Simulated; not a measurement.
Computed with DFT PBE, scalar-relativistic, plane waves, PAW. Plane waves to 420 eV, a 12×12×12 mesh through Γ for the 4-atom cell and 0.02 eV Gaussian smearing; no spin polarisation.

The zero of energy is the elements' standard structures at the same level; no fitted shifts are applied. The references include black phosphorus.

Question: Suggest a trial structure for a trigonal semiconductor with formula AlGaP2, with a gap near 1.6 eV, a formation energy near −0.53 eV/atom and a density near 3.15 g/cm³, in a cell of 4 atoms. Its symmetry should be R3m (No. 160).

Answer: AlGaP2, space group R3m (No. 160). Al is surrounded by 4 P at 2.38 Å; around Ga lie 4 P at 2.39 Å; around P on its first site lie 1 Al at 2.38 Å and 3 Ga at 2.39 Å; around P on its second site lie 3 Al at 2.38 Å and 1 Ga at 2.39 Å.

Space group R3m:H (No. 160). a = 3.894 Å, b = 3.894 Å, c = 19.078 Å, α = 90.00°, β = 90.00°, γ = 120.00°
```csv
atom,site,symmetry,x,y,z
Al,3a,3m,0.3333,0.6667,0.1665
Ga,3a,3m,0.0000,0.0000,0.0001
P,3a,3m,0.3333,0.6667,0.2914
P,3a,3m,0.0000,0.0000,0.1253
```

* Volume per atom: 20.88 Å³
* Density: 3.15 g/cm³
* Energy over the elements: −0.531 eV/atom
* Gap on the 12×12×12 mesh of the 4-atom cell: 1.62 eV

The cell was found from a structure generator's guess, not taken from experiment. Other answers may fit too; this one was computed.

Kohn–Sham gaps at this level usually fall short of measured ones. The reference form of P is held partly by dispersion forces, which this level lacks. A later test with randomly moved atoms came back to the same energy, though modes that don't fit the test's cell weren't probed.

Wall-clock times with 4 atoms in the input, where recorded: PBE single point, 5 s; PBE cell relaxation (2 runs), 30 s to 1.8 min each. They ran on one thread of Arm Neoverse V1. Launch command: `dft run input.yaml --threads 1 --pin off --max-ram 2560MiB --backend cpu --events-out ev --progress --plain --runs-dir out`. This isn't a like-for-like benchmark. The hosts were shared with other jobs. The program was a development build.
